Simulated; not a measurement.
The elements of this relaxed trial crystal are hidden behind letters.

```
lattice vectors (Å)
   4.2463    0.0000    0.0000
  -2.1231    3.6774    0.0000
   0.0000    0.0000    7.5370
fractional positions
X 0.0000 0.0000 0.5000
Z 0.0000 0.0000 0.0000
Q 0.3333 0.6667 0.2571
Q 0.6667 0.3333 0.7429
```

All numbers below come from an electronic-structure code, DFT PBE, scalar-relativistic, plane waves, PAW. Plane waves to 420 eV, a 12×12×6 mesh through Γ for the 4-atom cell and 0.10 eV Gaussian smearing; no spin polarisation.

| Item | Value |
| --- | --- |
| Space group | P-3m1 (No. 164) |
| Conventional cell | a = 4.246 Å, c = 7.537 Å |
| Volume per atom | 29.42 Å³ |
| Density | 6.83 g/cm³ |
| Formation energy | −0.44 eV/atom |
| Gap on the 12×12×6 mesh of the 4-atom cell | 0 eV (a metal) |

Energies are uncorrected and count from the elements' standard states at the same level.

Question: X is a p-block element of period 5, Z is a p-block element of period 6 and Q is a p-block element of period 4. Which elements are they?

Answer: X = Sn, Z = Pb, Q = Se, so the formula is SnPbSe2. Density times volume gives a mean mass of 6.83 × 29.42/1.6605 = 121.0 u per atom, and this set has 121.0 u. Sn has 6 Se at 3.06 Å; Pb is surrounded by 6 Se at 3.13 Å; around Se lie 3 Sn at 3.06 Å and 3 Pb at 3.13 Å. Other sets within the hints have nearly the same mass, so mass alone doesn't settle it; this one was computed.

Spin–orbit coupling, which can matter for Pb, is left out. The zero gap may come from the functional, which often closes small gaps. Symmetry constrained the relaxation, so the result can be a saddle point.

Wall-clock times with 4 atoms in the input, where recorded: PBE single point, 4.3 s; PBE cell relaxation, 64 s. They ran on one thread of Arm Neoverse V1. Launch command: `dft run input.yaml --threads 1 --pin off --max-ram 3072MiB --backend cpu --events-out ev --progress --plain --runs-dir out`. Each time covers all that its run computed. The hosts were shared with other jobs. The program was a development build.
